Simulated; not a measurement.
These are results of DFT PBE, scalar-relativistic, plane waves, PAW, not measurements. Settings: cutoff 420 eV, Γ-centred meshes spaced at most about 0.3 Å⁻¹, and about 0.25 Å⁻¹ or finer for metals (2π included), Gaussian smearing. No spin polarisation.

These are static total energies at zero pressure.

Question: Which of these relaxed structures of CdSe is the lowest in energy?
A.

```cif
data_structure
_symmetry_space_group_name_H-M 'P6_3/mmc'
_symmetry_Int_Tables_number 194
_cell_length_a 4.0634
_cell_length_b 4.0634
_cell_length_c 6.6969
_cell_angle_alpha 90.000
_cell_angle_beta 90.000
_cell_angle_gamma 120.000
_cell_volume 95.76
loop_
_atom_site_label
_atom_site_type_symbol
_atom_site_symmetry_multiplicity
_atom_site_Wyckoff_symbol
_atom_site_fract_x
_atom_site_fract_y
_atom_site_fract_z
_atom_site_occupancy
Cd1 Cd 2 a 0.00000 0.00000 0.00000 1
Se1 Se 2 c 0.33333 0.66667 0.25000 1
```

B.

```cif
data_structure
_symmetry_space_group_name_H-M 'P6/mmm'
_symmetry_Int_Tables_number 191
_cell_length_a 2.9532
_cell_length_b 2.9532
_cell_length_c 6.1510
_cell_angle_alpha 90.000
_cell_angle_beta 90.000
_cell_angle_gamma 120.000
_cell_volume 46.46
loop_
_atom_site_label
_atom_site_type_symbol
_atom_site_symmetry_multiplicity
_atom_site_Wyckoff_symbol
_atom_site_fract_x
_atom_site_fract_y
_atom_site_fract_z
_atom_site_occupancy
Cd1 Cd 1 b 0.00000 0.00000 0.50000 1
Se1 Se 1 a 0.00000 0.00000 0.00000 1
```

C.

```cif
data_structure
_symmetry_space_group_name_H-M 'P6_3mc'
_symmetry_Int_Tables_number 186
_cell_length_a 4.3834
_cell_length_b 4.3834
_cell_length_c 7.1535
_cell_angle_alpha 90.000
_cell_angle_beta 90.000
_cell_angle_gamma 120.000
_cell_volume 119.03
loop_
_atom_site_label
_atom_site_type_symbol
_atom_site_symmetry_multiplicity
_atom_site_Wyckoff_symbol
_atom_site_fract_x
_atom_site_fract_y
_atom_site_fract_z
_atom_site_occupancy
Cd1 Cd 2 b 0.33333 0.66667 0.00458 1
Se1 Se 2 b 0.33333 0.66667 0.38042 1
```

Answer: C. The next of these, A, lies 172 meV/atom higher. Forms: C wurtzite type, P6_3mc; A nickel arsenide type, P6_3/mmc; B P6/mmm. Counting Se atoms around Cd (those within 1.25 times the shortest such distance or 1.15 times the sum of covalent radii): C has Cd 4; A has Cd 6; B has Cd 2. Origin: A and B, invented; C, reached from a cell as deposited in COD, among other starts. Shaken at random and relaxed again, A came back.

Cells without such a test can be saddle points. Some structure types and database cells were kept out of the candidates from the start, so a known form may be missing.
